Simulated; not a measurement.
23Na NMR of the central transition in Na2PdF6

Cell: a computed structure from the Materials Project (it need not be an observed phase), ions relaxed with PBE at fixed cell.

```cif
data_Na2PdF6
_symmetry_space_group_name_H-M 'P321'
_symmetry_Int_Tables_number 150
_cell_length_a 9.1836
_cell_length_b 9.1836
_cell_length_c 5.0919
_cell_angle_alpha 90.000
_cell_angle_beta 90.000
_cell_angle_gamma 120.000
loop_
_atom_site_label
_atom_site_type_symbol
_atom_site_symmetry_multiplicity
_atom_site_Wyckoff_symbol
_atom_site_fract_x
_atom_site_fract_y
_atom_site_fract_z
Na1 Na 3 f 0.2968 0.0000 0.5000
Na4 Na 3 e 0.6309 0.0000 0.0000
Pd7 Pd 2 d 0.3333 0.6667 0.4934
Pd9 Pd 1 a 0.0000 0.0000 0.0000
F10 F 6 g 0.4675 0.2478 0.2907
F16 F 6 g 0.1085 0.2012 0.2104
F22 F 6 g 0.1357 0.5468 0.2765
```

One atom of each set is listed.

All values are calculated (DFT, r2SCAN, plane waves and PAW, scalar-relativistic, 500 eV cutoff, Γ-centred 3×3×5 k-points, Fermi–Dirac smearing 0.02 eV), not measured.

23Na has I = 3/2 and Q = 104.0 mb (Pyykkö 2018); at 7.05 T its Larmor frequency is ν₀ = 79.4 MHz. Only the quadrupole interaction is simulated: positions count from each site's isotropic chemical shift, and J coupling is left out, as are shift anisotropy and dipolar coupling, which fast spinning averages.

Problem. What does the 23Na spectrum (fast magic-angle spinning) show for each site?

Solution. 

```tsv
site	first shell	C_Q (MHz)	η	P_Q (MHz)	δ_QIS (ppm)	breadth (kHz)
Na1	6 F at 2.19–2.29 Å	-0.802	1.00	0.926	-3.40	0.590
Na4	6 F at 2.26–2.36 Å	-0.492	0.83	0.545	-1.18	0.211
```

δ_QIS = −(ν_Q²/30ν₀²)[I(I+1) − 3/4](1 + η²/3) × 10⁶ ppm with ν_Q = 3|C_Q|/[2I(2I−1)]; it falls as 1/B₀² in ppm, and the breadth as 1/B₀ in kHz.

The largest force is 0.3 eV/Å, so the atoms aren't at the calculated equilibrium and relaxing them would move these values.

Run time: the run behind this (27 atoms in its input) took 2 min of wall time on 2 threads of Arm Neoverse V1, with a peak memory of 1.9 GiB. The command was `dft run input.yaml --threads 2 --pin off --max-ram 5120MiB --backend cpu --events-out ev --progress --plain --runs-dir out`. The host was shared with other jobs. The program was a development build.
